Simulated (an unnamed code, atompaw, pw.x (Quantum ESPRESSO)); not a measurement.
Equation-of-state test of one PAW (atompaw) potential (gallium (Ga))

atompaw 4.2.0.5 input, output lines left out:

```
Ga 31
GGA-PBE scalarrelativistic loggrid 1500 logderivrange -3 5 201
4 4 3 0 0 0
4 1 1
0 0 0
c
c
c
v
c
c
v
c
2
2.30 2.00 2.15 1.35
y
0.5
n
y
0.9
n
y
0.4
n
custom polynom2 7 10 vanderbiltortho besselshape
3 0.5 ultrasoft
2.30
1.85
2.30
2.30
2.30
```

Atomic tests: cutoffs needed: 6 Ry and 10 Ry (the cutoffs (Ry, on a coarse ladder) from which the occupation-weighted sum of valence levels, in a spherical-Bessel basis at the reference potential, stays within 10 and 1 mRy of its value at 400 Ry); ghost test: no extra level below or beside the all-electron valence levels (s, p, d, f tested) (spherical-Bessel basis up to 400 Ry, 20 bohr box); lowest eigenvalue of the overlap operator: 0.27 (s channel).

Crystal test: sc Ga in pw.x 7.5, no spin, 12³ k-points, Fermi–Dirac smearing 0.01 Ry, cutoffs 40/400 Ry. The reference is all-electron LAPW (unnamed code) with the same functional, mesh and smearing; V0 and B0 come from Birch–Murnaghan fits to the pressures at five volumes. Errors are pseudo minus all-electron; Δ is the rms difference of the E(V) curves that follow from these fits, minima aligned, over ±6 % about the mean V0. Mesh and smearing are coarse, so the numbers serve the comparison and aren't converged zero-temperature values; the lattice is a test structure that the element need not adopt.

| V (Å³/atom) | P all-electron (GPa) | P pseudo (GPa) |
| --- | --- | --- |
| 19.318 | 2.23 | 1.25 |
| 19.827 | 0.79 | -0.13 |
| 20.335 | -0.45 | -1.31 |
| 20.843 | -1.50 | -2.32 |
| 21.352 | -2.37 | -3.15 |

All-electron: a0 = 2.721 Å (V0 = 20.14 Å³/atom), B0 = 47.8 GPa.

Pseudopotential: mean pressure error (GPa): -0.87; a0 (Å): 2.704; a0 error (%): -0.61; B0 error (%): +5.7; Δ (meV/atom): 3.9. This is a poor potential for the solid.

**Question.** At the middle volume, how do free energy and pressure move when the wave cutoff is lowered (ecutrho held at 400 Ry)?

**Answer.**

| cutoff (Ry) | shift of F (meV/atom) | shift of P (GPa) |
| --- | --- | --- |
| 18 | +0.6 | -0.03 |
| 24 | +0.0 | -0.00 |
| 32 | +0.0 | -0.00 |

The 8 pw.x runs together took about 72 s on one core of a shared server CPU.
